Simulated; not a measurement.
The calculation used DFT PBE, scalar-relativistic, plane waves, PAW. All cells share a 420 eV cutoff and Γ-centred k meshes spaced about 0.3 Å⁻¹ or finer (0.25 for metals, 2π included). No spin polarisation.

Temperature and zero-point effects are left out.

Two forms of Y₂CdO₄ were relaxed alike.

A.

```
Y Cd O
1.0
     1.77797    1.02651    9.10956
    -1.77797    1.02651    9.10956
     0.00000   -2.05302    9.10956
Y Cd O
2 1 4
Direct
  0.11020 0.11020 0.11020
  0.88980 0.88980 0.88980
  0.00000 0.00000 0.00000
  0.38602 0.38602 0.38602
  0.19870 0.19870 0.19870
  0.80130 0.80130 0.80130
  0.61398 0.61398 0.61398
```

B.

```
Y Cd O
1.0
     5.54533    0.00000    0.00000
     0.00000    3.50356    0.00000
    -1.41945    0.00000    5.72992
Y Cd O
2 1 4
Direct
  0.50000 0.00000 0.50000
  0.50000 0.50000 0.00000
  0.00000 0.00000 0.00000
  0.71118 0.00000 0.20106
  0.29246 0.50000 0.27908
  0.28882 0.00000 0.79895
  0.70754 0.50000 0.72092
```

Question: Which would you expect to be lower, and how large is the difference?

Answer: A is lower, by 16 meV/atom. A has space group R-3m (No. 166), 14.3 Å³/atom and a gap of 2.02 eV on its mesh; B has space group P2/m (No. 10), 15.9 Å³/atom and a gap of 2.34 eV. Counting O atoms around Cd and Y (those within 1.25 times the shortest such distance or 1.15 times the sum of covalent radii; a plus sign parts nearer from farther groups; the shortest distance is added where it is long for a bond), A has Y 3+4, Cd 6 from 2.5 Å and B has Y 6, Cd 2+4. The denser one is the lower, and pressure would at first widen the difference. In A, Y is surrounded by 3 O at 2.16 Å, 1 O at 2.42 Å, 3 O at 2.59 Å and 1 Cd at 3.01 Å; around Cd lie 6 O at 2.51 Å and 2 Y at 3.01 Å; O on its first site is surrounded by 3 Cd at 2.51 Å and 3 Y at 2.59 Å; 1 more site not described. In B, around Y on its first site lie 6 O at 2.32–2.34 Å, 6 Y at 3.43–3.50 Å and 2 Cd at 3.53 Å; Cd is surrounded by 2 O at 2.21 Å, 4 O at 2.67 Å, 4 Y at 3.28 Å, 2 Cd at 3.50 Å and 2 Y at 3.53 Å; O on its first site is surrounded by 1 Cd at 2.21 Å and 3 Y at 2.28–2.34 Å; 2 more sites not described. Both come from trial cells of a structure search, whose lowest cell (P3m1, 16.0 Å³/atom) lies 56 meV/atom below the lower of the two.

Kohn–Sham gaps at this level usually fall short of measured ones. With atoms moved at random, B came back. A had no clear such test and can be a saddle point. Some structure types and database cells were kept out of the candidates from the start, so a known form may be missing.

Cost: 3 of the runs behind this (PBE cell relaxation; inputs of 7 atoms) took 4.5 to 11 min of wall time each, on one thread of Intel Xeon at 2.5 GHz (Skylake/Cascade Lake). Launch command: `dft run input.yaml --threads 1 --pin off --max-ram 2560MiB --backend cpu --events-out ev --progress --plain --runs-dir out`. The hosts were shared, so the times are rough. The program was a development build.
